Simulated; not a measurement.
## Forms of Cd4SeS3: one energy to predict

The calculation used an electronic-structure code, DFT PBE, scalar-relativistic, plane waves, PAW. Settings: cutoff 420 eV, Γ-centred meshes spaced at most about 0.3 Å⁻¹, and about 0.25 Å⁻¹ or finer for metals (2π included), Gaussian smearing. No spin polarisation.

These are static total energies at zero pressure. Rows are sorted by volume; energies count from the lowest form computed. Coordination counts S or Se atoms around Cd (for each partner element, those within 1.25 times its shortest distance or 1.15 times the sum of covalent radii, where it is the nearest in units of that sum or under 1.3).

```csv
row,form,source,atoms,coordination,V (Å³/atom),gap on mesh (eV),ΔE (meV/atom)
1,I4/mmm,invented,8,Cd 6,21.5,0,?
2,I-42m,invented,8,Cd 4,26.9,0.89,1
3,P-43m,invented,8,Cd 4,26.9,0.87,2
4,P-4m2,invented,8,Cd 4,26.9,0.84,2
5,P6_3mc,invented,16,Cd 4,26.9,0.95,0
6,P3m1,invented,8,Cd 4,26.9,0.74,3
```

The cell of row 1:

Space group I4/mmm (No. 139). a = 5.565 Å, b = 5.565 Å, c = 11.095 Å, α = 90.00°, β = 90.00°, γ = 90.00°
```json
{"atom": "Cd", "site": "4c", "symmetry": "mmm.", "x": "0.0000", "y": "0.5000", "z": "0.0000"}
{"atom": "Cd", "site": "4e", "symmetry": "4mm", "x": "0.5000", "y": "0.5000", "z": "0.2567"}
{"atom": "Se", "site": "2b", "symmetry": "4/mmm", "x": "0.5000", "y": "0.5000", "z": "0.0000"}
{"atom": "S", "site": "4d", "symmetry": "-4m2", "x": "0.5000", "y": "0.0000", "z": "0.2500"}
{"atom": "S", "site": "2a", "symmetry": "4/mmm", "x": "0.0000", "y": "0.0000", "z": "0.0000"}
```

Q: How far above the lowest form does the open row lie?

A: 144 meV/atom, which puts it above row 6, the highest in the table. Counting S or Se atoms around Cd, row 1 has Cd 6 and the lowest form (row 5) has Cd 4.

An observed structure of this formula, if there is one, may be missing.

Kohn–Sham gaps at this level usually fall short of measured ones. The zero gap of I4/mmm may come from the functional, which often closes small gaps. Cells relaxed within their symmetry can be saddle points. Some types were kept out of the candidates beforehand, so the set may lack a known form.

The main divide is between fourfold and sixfold coordinated cadmium, not between the anion arrangements. All the tetrahedral forms lie within 3 meV/atom at the same volume, whereas the rock-salt-like I4/mmm form is 144 meV/atom higher. Tetrahedral coordination allows short, partly covalent bonds between Cd s and p states and chalcogen p states. Six neighbours pack more densely, but each bond is longer and weaker, and the Madelung gain doesn't make up for this in a compound of only moderate ionicity. The smaller volume means that pressure should favour the sixfold form, in line with the known behaviour of CdS and CdSe.

Sulfur and selenium are similar enough in size and bonding that exchanging their positions costs little. This suggests that configurational entropy would favour anion disorder over any one of these ordered patterns. The gap responds more visibly to the arrangement, ranging from 0.74 to 0.95 eV among the tetrahedral forms. Stability against separation into CdS and CdSe doesn't follow from these relative energies.
